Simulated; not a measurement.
**TaNO at a changed volume — 181Ta nuclear quadrupole resonance**

Cell: a structure deposited in the COD, relaxed with PBE at fixed cell and then changed (volume scaled by 0.96, ions relaxed).

```
Ta N O
1.0
     6.40534   -1.91916    0.00000
     6.40534    1.91916    0.00000
    -1.98543    0.00000    6.33046
Ta N O
4 4 4
Direct
  0.60232 0.60232 0.20531
  0.39768 0.39768 0.79469
  0.30958 0.30958 0.19681
  0.69042 0.69042 0.80319
  0.76034 0.76034 0.14978
  0.23966 0.23966 0.85022
  0.44495 0.44495 0.13546
  0.55505 0.55505 0.86454
  0.13546 0.13546 0.21435
  0.86454 0.86454 0.78565
  0.36350 0.36350 0.49453
  0.63650 0.63650 0.50547
```

Atoms are numbered from 1 in the order listed; like atoms form one site, named after its first atom.

The numbers come from a DFT calculation (PBE, plane waves and PAW, scalar-relativistic, 420 eV cutoff, Γ-centred 8×8×5 k-points, Fermi–Dirac smearing 0.02 eV).

181Ta: I = 7/2, Q = 3170 mb (year-2017 value). Static lattice, zero field.

Question: Predict the zero-field 181Ta lines of each site.

Answer: For I = 7/2 and η = 0 the lines are |C_Q|/14 times 1, 2 and 3; η shifts the lowest up most. At large η the states mix, and weaker lines appear at sums of the main ones; lines under 5 % of the strongest are left out.

| site | atoms | V_zz (10²¹ V/m²) | C_Q (MHz) | η | line frequencies (MHz) |
| --- | --- | --- | --- | --- | --- |
| Ta1 | 1, 2 | -4.15 | -318 | 0.75 | 41.3, 49.3, 64.1, 90.7 |
| Ta3 | 3, 4 | 13.49 | 1034 | 0.19 | 82.7, 145.1, 220.8 |

Without spin–orbit coupling the gradients at and beside Ta can be off by some per cent, at some sites by more. With these PAW files V_zz is typically within 2 to 3 % of all-electron values, but misses above 10 % occur on Ta. At this changed cell the PBE pressure is 14 GPa.

Run time: the run behind this (12 atoms in its input) took 47 s of wall time on 4 threads of Intel Xeon 6975P-C (Granite Rapids), with a peak memory of 1.1 GiB. The command was `dft run input.yaml --threads 4 --pin off --max-ram 8192MiB --backend cpu --events-out ev --progress --plain --runs-dir out`. The host was shared, so the time is rough. The program was a development build.
